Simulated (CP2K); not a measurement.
Crystal: AgAu.

```xyz
2
Lattice="2.9180 0.0000 0.0000 0.0000 2.9180 0.0000 0.0000 0.0000 4.1895" Properties=species:S:1:pos:R:3 pbc="T T T"
Ag    0.0000    0.0000    0.0000
Au    1.4590    1.4590    2.0948
```

The cell was built by a generator and needn't be a form met in nature.

| Quantity | Value |
| --- | --- |
| Program | CP2K 2026.2 |
| Task | relaxation of cell and atoms |
| Functional | LDA |
| Potentials or basis | GTH_POTENTIALS Ag GTH-PADE-q11, Au GTH-PADE-q11; TZVP-MOLOPT-PBE-GTH basis |
| Density cutoff | 6803 eV |
| k mesh | 7 × 7 × 5 |
| Occupations | fermi-dirac, width 0.0259 eV |
| Spin | no spin polarisation |

At the start: pressure -9.8 GPa; volume 17.84 Å³/atom.

Question: How do energy, volume and symmetry change on relaxing?

Answer: Over 14 steps the energy falls by 45.7 meV/atom and the volume is 16.50 Å³/atom (-7.5 %); space group P4/mmm (No. 123, to 0.05 Å).

Step by step:
| step | energy change (eV) | largest force (eV/Å) | volume (Å³) |
| --- | --- | --- | --- |
| 1 | 0.0000 | 0.0000 | 35.67 |
| 2 | -0.0135 | 0.0000 | 35.44 |
| 3 | -0.0782 | 0.0000 | 32.73 |
| 4 | -0.0816 | 0.0000 | 33.27 |
| 5 | -0.0818 | 0.0000 | 33.20 |
| 6 | -0.0821 | 0.0000 | 33.14 |
| 7 | -0.0828 | 0.0000 | 33.03 |
| 8 | -0.0842 | 0.0000 | 32.93 |
| 9 | -0.0883 | 0.0000 | 32.80 |
| 10 | -0.0613 | 0.0000 | 32.27 |
| 11 | -0.0910 | 0.0000 | 32.84 |
| 12 | -0.0913 | 0.0000 | 32.90 |
| 13 | -0.0914 | 0.0000 | 33.00 |
| 14 | -0.0914 | 0.0000 | 33.00 |

Final structure:
```
Ag Au
1.0
     2.87964    0.00000    0.00000
     0.00000    2.87964    0.00000
     0.00000    0.00000    3.97913
Ag Au
1 1
Cartesian
  0.0000 0.0000 0.0000
  1.4398 1.4398 1.9896
```

Caveat: with these potentials and basis sets, volumes of gold and of layered tellurides can stand 1.5 % and more from those of plane-wave programs; the basis of atomic orbitals isn't converged, which shifts pressures, moduli and gaps.

The LDA cell relaxation behind this (2 atoms in its input) took 15 min on one thread of Arm Neoverse V1. The command was `OMP_NUM_THREADS=1 cp2k.psmp -i agau_vcrelax.inp -o agau_vcrelax.out`. The host was shared, so the time is rough.
